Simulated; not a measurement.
**Polymorphs of PrPb5**

These are results of DFT PBE, scalar-relativistic, plane waves, PAW, and for the lanthanide a 4f-in-core norm-conserving potential, in the program, not measurements. Settings: cutoff 660 eV, Γ-centred meshes spaced at most about 0.3 Å⁻¹, and about 0.25 Å⁻¹ or finer for metals (2π included), Gaussian smearing. No spin polarisation.

Energies over the elements count from the elements' standard structures at the same level, with no fitted energy shifts.

All energies are static (0 K, no zero-point motion). The comparison covers the computed candidates alone. These runs have no spin–orbit coupling, which can matter for Pb.

Invented guesses were relaxed alike, and ends that match in structure were merged. ΔE counts from the first row. Coordination counts all near atoms (those within 1.25 times the shortest distance at each site; a plus sign parts nearer from farther groups; a slash parts the counts of unlike sites). The ends were matched against large subsets of the Crystallography Open Database and the Materials Project, so a missing match doesn't prove that a structure is unreported.

```
#         reached from     type and space group  atoms  Å³/atom       coordination  ΔE (meV/atom)  gap on mesh (eV)  in databases
1          random cell         P6/mmm (No. 191)      6     31.5    Pr 14, Pb 11/14              0              0.00      no match
2   MgCd5 type (P-62m)          P-62m (No. 189)      6     31.4       Pr 12, Pb 12             39              0.00      no match
3          random cell           R-3m (No. 166)      6     33.0  Pr 6+6, Pb 6+6/16             58              0.00      no match
4          random cell          F-43m (No. 216)      6     32.8   Pr 16, Pb 6+6/16            112              0.00      no match
5  EuAu5 type (P6/mmm)  CaCu5, P6/mmm (No. 191)      6     34.5   Pr 6+12, Pb 8/12            188              0.00      no match
6          random cell           R-3m (No. 166)      6     38.3     Pr 8, Pb 4+3/8            230              0.00      no match
```

The lowest: Space group P6/mmm (No. 191), hexagonal, a = 5.655 Å, c = 6.834 Å. Around Pr lie 2 Pb at 3.42 Å and 12 Pb at 3.71 Å; Pb on a site of symmetry 3m is surrounded by 8 Pb at 3.26–3.66 Å and 3 Pr at 3.71 Å; around Pb on a site of symmetry 6/mmm lie 2 Pr at 3.42 Å and 12 Pb at 3.66 Å. Its energy over the elements is −0.18 eV/atom. A negative formation energy is needed for stability but isn't enough: competing phases decide. An observed structure of this formula, if there is one, may be missing.

```
Pr Pb
1.0
     5.65485    0.00000    0.00000
    -2.82742    4.89724    0.00000
     0.00000    0.00000    6.83380
Pr Pb
1 5
Direct
  0.00000 0.00000 0.50000
  0.33333 0.66667 0.75689
  0.66667 0.33333 0.75689
  0.66667 0.33333 0.24311
  0.33333 0.66667 0.24311
  0.00000 0.00000 0.00000
```

The second: Space group P-62m (No. 189), hexagonal, a = 6.126 Å, c = 5.789 Å. Pr has 12 Pb at 3.52–3.54 Å; Pb on a site of symmetry m2m is surrounded by 10 Pb at 3.48–3.57 Å and 2 Pr at 3.52 Å; Pb on a site of symmetry -6 is surrounded by 3 Pr at 3.54 Å and 9 Pb at 3.54–3.55 Å. Counting all near atoms, the first has Pr 14, Pb 11/14 and the second has Pr 12, Pb 12. Cells relaxed within their symmetry can be saddle points.

```
Pr Pb
1.0
     6.12588    0.00000    0.00000
    -3.06294    5.30517    0.00000
     0.00000    0.00000    5.78904
Pr Pb
1 5
Direct
  0.00000 0.00000 0.50000
  0.00000 0.32799 0.00000
  0.67201 0.67201 0.00000
  0.32799 0.00000 0.00000
  0.66667 0.33333 0.50000
  0.33333 0.66667 0.50000
```

Some types were kept out of the candidates beforehand, so the set may lack a known form.

The lanthanide is trivalent by construction, without f bands, f moments or other valences. The reference runs of the other elements, and any phases without the lanthanide, used 420 eV, which shifts energies against them by under 10 meV/atom. The lanthanide's reference is the lowest of its hcp, dhcp and fcc cells.
